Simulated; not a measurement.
Level of theory: DFT PBE, scalar-relativistic, plane waves, PAW. All cells share a 420 eV cutoff and Γ-centred k meshes spaced at most about 0.3 Å⁻¹ (about 0.25 or finer for metals, 2π included). No spin polarisation.

These are static total energies at zero pressure.

Two forms of Ta2SiI2O were relaxed alike.

A.

Space group Cmmm (No. 65). a = 7.508 Å, b = 10.208 Å, c = 3.524 Å, α = 90.00°, β = 90.00°, γ = 90.00°
```tsv
atom	site	symmetry	x	y	z
Ta	4g	2mm	0.7409	0.0000	0.0000
Si	2c	mmm	0.5000	0.0000	0.5000
I	4f	..2/m	0.2500	0.2500	0.5000
O	2a	mmm	0.0000	0.0000	0.0000
```

B.

Space group I4mm (No. 107). a = 4.098 Å, b = 4.098 Å, c = 18.995 Å, α = 90.00°, β = 90.00°, γ = 90.00°
```tsv
atom	site	symmetry	x	y	z
Ta	4b	2mm.	0.5000	0.0000	0.0580
Si	2a	4mm	0.5000	0.5000	0.1433
I	2a	4mm	0.0000	0.0000	0.4374
I	2a	4mm	0.5000	0.5000	0.2747
O	2a	4mm	0.0000	0.0000	0.0313
```

**Question.** Which form is favoured at zero pressure, and by what margin per atom?

**Answer.** B is lower, by 0.39 eV/atom. A has space group Cmmm (No. 65), 22.5 Å³/atom and no gap on its mesh; B has space group I4mm (No. 107), 26.6 Å³/atom and no gap. The shortest distance is 1.95 Å (Ta–O) in A and 2.11 Å (Ta–O) in B. In A, Ta has 1 O at 1.95 Å, 2 Si at 2.53 Å and 4 I at 3.10 Å; Si is surrounded by 4 Ta at 2.53 Å and 4 I at 3.17 Å; around I lie 4 Ta at 3.10 Å, 2 Si at 3.17 Å, 2 I at 3.52 Å, 4 O at 3.63 Å and 2 I at 3.75 Å; O is surrounded by 2 Ta at 1.95 Å, 2 O at 3.52 Å and 8 I at 3.63 Å. In B, Ta is surrounded by 2 O at 2.11 Å, 2 Si at 2.61 Å, 4 Ta at 2.90 Å and 2 I at 3.07 Å; Si has 1 I at 2.50 Å and 4 Ta at 2.61 Å; around I on its first site lie 4 Ta at 3.07 Å and 4 O at 3.40 Å; O has 4 Ta at 2.11 Å and 4 I at 3.40 Å; 1 more site not described. Origin: A, invented; B, invented, then shaken at random and relaxed again.

No dispersion correction is applied, so the spacing and binding between layers, chains or molecules are poorly described (I4mm), and this can change margins and order among such cells. These runs have no spin–orbit coupling, which can matter for I and Ta. Cells relaxed within their symmetry can be saddle points.
